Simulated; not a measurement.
# What DFT gives for NbIr$_{3}$

```xyz
4
Lattice="3.9145 0.0000 0.0000 0.0000 3.9145 0.0000 0.0000 0.0000 3.9145" Properties=species:S:1:pos:R:3 pbc="T T T"
Ir    0.0000    1.9572    1.9572
Ir    1.9572    0.0000    1.9572
Ir    1.9572    1.9572    0.0000
Nb    0.0000    0.0000    0.0000
```

Level: LDA, spin-orbit coupling; 420 eV; 9×9×9 Γ-centred mesh; methfessel-paxton occupations (width 0.0689 eV); the program, fixed geometry.

The state carries no moments; the state need not be the lowest.

Question: Is it stable against the elements?

Answer: -0.59 eV an atom against the elements' usual phases (free molecules for gases, crystals otherwise, with no correction for O₂ or N₂), so it is bound against them; other compounds may still compete. Relaxing would lower it.

Question: How is the charge shared?

Answer: Bader charges in e: Nb +1.51, Ir -0.50. In the mean Nb gives up most and Ir takes most.

Question: What happens at the Fermi level?

Answer: It is a metal, with about 1.7 states/eV a cell as the mean within 0.25 eV of the Fermi level, mostly Ir d (77 %).

Question: What does the stress say?

Answer: The pressure is -13.3 GPa (compression positive), so with the atoms held at these fractions the cell would first shrink.

Origin: a known structure type with other elements, at an estimated volume, so it need not be a known compound. Caveats: the SCF threshold is loose for a stress.

The run behind this (4 atoms in its input) needed 1.7 min of wall time on 2 threads (processor not recorded). The program was a development build.
